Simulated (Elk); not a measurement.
Write the native input for Elk 11.2.3 (patched build) that does the following.

```
Task                       : bands dos
Functional                 : PBEsol
Potentials or basis        : APW+lo
rgkmax                     : 8
k mesh                     : 7 × 7 × 7
Occupations                : fermi-dirac, width 0.05 eV
Spin                       : collinear spin, ferromagnetic start
Seed fields in the spheres : [4.0, 0.0] a.u.
Band path                  : G-X-M-G-R-X
tasks                      : [0, 21, 10]
Muffin-tin radii           : Ho 2.61, N 1.68 bohr
gmaxvr                     : 14
lmaxapw                    : 9
lmaxo                      : 8
nrmtscf                    : 1.5
nempty                     : 12
epspot                     : 1e-06
epsengy                    : 1e-05
maxscl                     : 120
spinpol                    : yes
reducebf                   : 0.5
wplot                      : 200,100,1,m0.6,0.5
```

HoN:

```xyz
2
Lattice="2.9492 0.0000 0.0000 0.0000 2.9492 0.0000 0.0000 0.0000 2.9492" Properties=species:S:1:pos:R:3 pbc="T T T"
Ho    0.0000    0.0000    0.0000
N     1.4746    1.4746    1.4746
```

The cell comes from a database or a generator and needn't be the stable form of this composition.

One way to write it, as run:

elk.in

```
tasks
  0
  21
  10

xctype
  22

rgkmax
  8.0

gmaxvr
  14.0

lmaxapw
  9

lmaxo
  8

nrmtscf
  1.5

nempty
  12

epspot
  1e-06

epsengy
  1e-05

maxscl
  120

stype
  3

swidth
  0.001837466

spinpol
  .true.

reducebf
  0.5

wplot
  200 100 1
  -0.6 0.5

plot1d
  6 80
  0.0 0.0 0.0
  0.0 0.5 0.0
  0.5 0.5 0.0
  0.0 0.0 0.0
  0.5 0.5 0.5
  0.0 0.5 0.0

sppath
  './'

avec
  5.57320782006 0.00000000000 0.00000000000
  0.00000000000 5.57320782006 0.00000000000
  0.00000000000 0.00000000000 5.57320782006

atoms
  2
  'Ho.in'
  1
  0.0000000000 0.0000000000 0.0000000000   0.000 0.000 4.000
  'N.in'
  1
  0.5000000000 0.5000000000 0.5000000000   0.000 0.000 0.000

ngridk
  7 7 7
```

Ho.in

```
 'Ho'                                       : spsymb
 'holmium'                                  : spname
  -67.0000                                  : spzn
   300649.5814                              : spmass
  0.244339E-06    2.6100    51.3086    700    : rminsp, rmt, rmaxsp, nrmt
  20                                        : nstsp
   1   0   1   2.00000  T                   : nsp, lsp, ksp, occsp, spcore
   2   0   1   2.00000  T
   2   1   1   2.00000  T
   2   1   2   4.00000  T
   3   0   1   2.00000  T
   3   1   1   2.00000  T
   3   1   2   4.00000  T
   3   2   2   4.00000  T
   3   2   3   6.00000  T
   4   0   1   2.00000  T
   4   1   1   2.00000  T
   4   1   2   4.00000  T
   4   2   2   4.00000  T
   4   2   3   6.00000  T
   4   3   3   6.00000  F
   4   3   4   5.00000  F
   5   0   1   2.00000  F
   5   1   1   2.00000  F
   5   1   2   4.00000  F
   6   0   1   2.00000  F
   1                                        : apword
    0.1500   0  F                           : apwe0, apwdm, apwve
   0                                        : nlx
   7                                        : nlorb
   0   2                                    : lorbl, lorbord
    0.1500   0  F                           : lorbe0, lorbdm, lorbve
    0.1500   1  F
   1   2                                    : lorbl, lorbord
    0.1500   0  F                           : lorbe0, lorbdm, lorbve
    0.1500   1  F
   2   2                                    : lorbl, lorbord
    0.1500   0  F                           : lorbe0, lorbdm, lorbve
    0.1500   1  F
   3   2                                    : lorbl, lorbord
    0.1500   0  F                           : lorbe0, lorbdm, lorbve
    0.1500   1  F
   3   2                                    : lorbl, lorbord
    0.1500   0  F                           : lorbe0, lorbdm, lorbve
   -0.1044   0  T
   0   2                                    : lorbl, lorbord
    0.1500   0  F                           : lorbe0, lorbdm, lorbve
   -1.8527   0  T
   1   2                                    : lorbl, lorbord
    0.1500   0  F                           : lorbe0, lorbdm, lorbve
   -0.9014   0  T
```

N.in

```
 'N'                                        : spsymb
 'nitrogen'                                 : spname
  -7.00000                                  : spzn
   25532.65216                              : spmass
  0.755929E-06    1.6800    34.9411    300    : rminsp, rmt, rmaxsp, nrmt
   4                                        : nstsp
   1   0   1   2.00000  T                   : nsp, lsp, ksp, occsp, spcore
   2   0   1   2.00000  F
   2   1   1   1.00000  F
   2   1   2   2.00000  F
   1                                        : apword
    0.1500   0  F                           : apwe0, apwdm, apwve
   0                                        : nlx
   3                                        : nlorb
   0   2                                    : lorbl, lorbord
    0.1500   0  F                           : lorbe0, lorbdm, lorbve
    0.1500   1  F
   1   2                                    : lorbl, lorbord
    0.1500   0  F                           : lorbe0, lorbdm, lorbve
    0.1500   1  F
   0   2                                    : lorbl, lorbord
    0.1500   0  F                           : lorbe0, lorbdm, lorbve
   -0.6770   0  T
```

Potentials or basis: APW+lo.

Run with:

```bash
$ OMP_NUM_THREADS=2 elk
```

Results of the run:

- Band gap along the path: none (metal or under the smearing width)
- Net moment: 3.96 μB per cell
- Site moments: Ho +3.67; N +0.24 μB
- Density of states at the Fermi level: 2.62 states/eV per cell

Caveat: no other magnetic states were tried; the magnetic or orbital state may not be the lowest; spin-orbit coupling is left out, which moves the levels of the heavy elements; without U or exact exchange the f levels are misplaced, which can close gaps and shift moments and volumes.

It took 96 s on 2 threads of Arm Neoverse V2, on a shared host, peak memory 0.26 GiB.
